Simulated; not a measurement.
# ZrOs (CsCl type): equation of state

The task here is to estimate one member of a computed series from the others.

Method: DFT PBE, scalar-relativistic, plane waves, PAW.

1 further run of the same task is left out (set aside as unsound or not needed).

## The system as given

Symmetry: Pm-3m, No. 221, cubic system. The conventional cell has a = 3.281 Å, b = 3.281 Å, c = 3.281 Å, α = 90.00°, β = 90.00°, γ = 90.00°. Zr (site symmetry m-3m) is surrounded by 8 Os at 2.84 Å. Os (site symmetry m-3m) is surrounded by 8 Zr at 2.84 Å.

Coordinates:

```xyz
2
Lattice="3.2811 0.0000 0.0000 0.0000 3.2811 0.0000 0.0000 0.0000 3.2811" Properties=species:S:1:pos:R:3 pbc="T T T"
Zr    0.0000    0.0000    0.0000
Os    1.6405    1.6405    1.6405
```

This cell comes from an earlier session at PBE: 17.661 Å³/atom at 0.00 GPa, on a 10×10×10 mesh.

Volume factors to run: 0.980, 1.020, 0.960, 1.040, 1.070, 1.100, 0.945.

The first run:

Contents of input.yaml:

```yaml
crystal:
  lattice:
    - [3.2590532926, 0.0, 0.0]
    - [0.0, 3.2590532926, 0.0]
    - [0.0, 0.0, 3.2590532926]
  atoms:
    - { symbol: Zr, position: [0.0, 0.0, 0.0] }
    - { symbol: Os, position: [0.5, 0.5, 0.5] }
basis:
  ecutwfc: 420
  ecutrho_ratio: 4
kpoints:
  mp_grid: { grid: [10, 10, 10] }
hamiltonian:
  xc: pbe
scf:
  occupations: { method: gaussian, width: 0.05 }
output:
  forces: true
  stress: true
  eigenvalues: true
```

On the command line:

```
dft run input.yaml --threads 2 --pin off --max-ram 2662MiB --backend cpu --events-out ev --progress --plain --runs-dir out
```

Steps of the session up to this table: Scaling the volume by 0.980; Volume × 1.020; At 0.960 of the relaxed volume; Volume × 1.040; Scaling the volume by 1.070; At 1.100 of the relaxed volume; At 0.945 of the relaxed volume.

One of the session's tables, all rows but one given; the rest of the session is left out.

It belongs to the step «The fit». 

| volume (Å³/atom) | energy (meV/atom) | pressure (GPa) |
| --- | --- | --- |
| 16.690 | 38.70 | 13.45 |
| 16.955 | 19.88 | 9.36 |
| 17.308 | ? | ? |
| 17.661 | 0.00 | 0.00 |
| 18.014 | 4.48 | -4.01 |
| 18.368 | 17.38 | -7.62 |
| 18.897 | 50.65 | -12.37 |
| 19.427 | 98.41 | -16.40 |

Estimate the missing values for volume (Å³/atom) = 17.308.

Worked estimate for «energy (meV/atom)». A straight line through the neighbours (16.955, 19.88) and (17.661, 0.00) gives 19.88 + (0.00 − 19.88) × (17.308 − 16.955) / (17.661 − 16.955) = 9.94; a parabola fitted to 4 rows on both sides gives 4.90.

The run gave: energy (meV/atom): 4.81; pressure (GPa): 4.42. In «energy (meV/atom)» the line misses by +5.13 and the parabola by +0.09.

Cost: 8 of the runs behind this (PBE single point; inputs of 2 atoms) took 1.2 to 11 s of wall time each (median 1.8 s), on 2 threads of Arm Neoverse V1. The hosts were shared, and the program was a development build.
